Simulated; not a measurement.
Method: DFT PBE, scalar-relativistic, plane waves, PAW. All cells share a 420 eV cutoff and Γ-centred k meshes spaced about 0.3 Å⁻¹ or finer (0.25 for metals, 2π included). No spin polarisation.

These relaxed cells of Si4Ge3 both derive from the diamond lattice, more or less distorted, and differ in how Si and Ge are arranged on its sites.

Cell 1.

```xyz
14
Lattice="5.2202 3.0139 3.2245 -5.2202 3.0139 3.2245 0.0000 -6.0278 3.2245" Properties=species:S:1:pos:R:3 pbc="T T T"
Si    0.7035   -2.1364    1.9767
Si   -0.7035    2.1364    7.6968
Si    1.4984    1.6775    1.9767
Si   -1.4984   -1.6775    7.6968
Si   -2.2020    0.4589    1.9767
Si    2.2020   -0.4589    7.6968
Si    0.0000    0.0000    8.4810
Si    0.0000    0.0000    1.1925
Ge    2.2730   -0.4500    5.2750
Ge   -2.2730    0.4500    4.3985
Ge    0.7468   -2.1935    4.3985
Ge   -0.7468    2.1935    5.2750
Ge    1.5262    1.7435    4.3985
Ge   -1.5262   -1.7435    5.2750
```

Cell 2.

```xyz
14
Lattice="5.2199 3.0137 3.2211 -5.2199 3.0137 3.2211 0.0000 -6.0274 3.2211" Properties=species:S:1:pos:R:3 pbc="T T T"
Si   -0.7380    2.1156    7.6697
Si   -2.2336    0.4345    4.4238
Si   -1.4631   -1.6969    7.6697
Si    0.7405   -2.1515    4.4238
Si    2.2011   -0.4187    7.6697
Si    1.4930    1.7171    4.4238
Si    0.0000    0.0000    8.4569
Si    0.0000    0.0000    1.1670
Ge    0.7415   -2.1554    2.0018
Ge    2.2360   -0.4352    5.2445
Ge    1.4959    1.7199    2.0018
Ge   -0.7411    2.1540    5.2445
Ge   -2.2374    0.4355    2.0018
Ge   -1.4949   -1.7188    5.2445
```

Question: Which of the two orders is favoured, and by what margin per atom?

Answer: Cell 1 (R-3) is lower; cell 2 (R3) lies 8 meV/atom higher. Cell 1, 21.7 Å³/atom, gap 0.71 eV on its mesh: Si on a site of symmetry 1 has 2 Si at 2.36–2.38 Å and 2 Ge at 2.42 Å; Si on a site of symmetry 3 has 4 Si at 2.38 Å; Ge is surrounded by 2 Si at 2.42 Å and 2 Ge at 2.48 Å. Cell 2, 21.7 Å³/atom, gap 0.66 eV on its mesh: Si on a site of symmetry 1 is surrounded by 1 Si at 2.37 Å and 3 Ge at 2.42–2.43 Å; around Si on a second site of symmetry 1 lie 4 Ge at 2.42 Å; Si on a site of symmetry 3 is surrounded by 4 Si at 2.37 Å; Ge on its first site is surrounded by 4 Si at 2.42–2.43 Å; 2 more sites not described.

Kohn–Sham gaps at this level usually fall short of measured ones. With atoms moved at random, cell 1 and cell 2 came back. Other orderings may lie lower.

Run times: of two of the runs behind this (PBE cell relaxation; inputs of 14 atoms), the shorter took 3.9 min of wall time and the longer 4.3 min, on one thread of Intel Xeon Platinum 8259CL (Skylake/Cascade Lake). Launch command: `dft run input.yaml --threads 1 --pin off --max-ram 2560MiB --backend cpu --events-out ev --progress --plain --runs-dir out`. The hosts were shared, so the times are rough. The program was a development build.
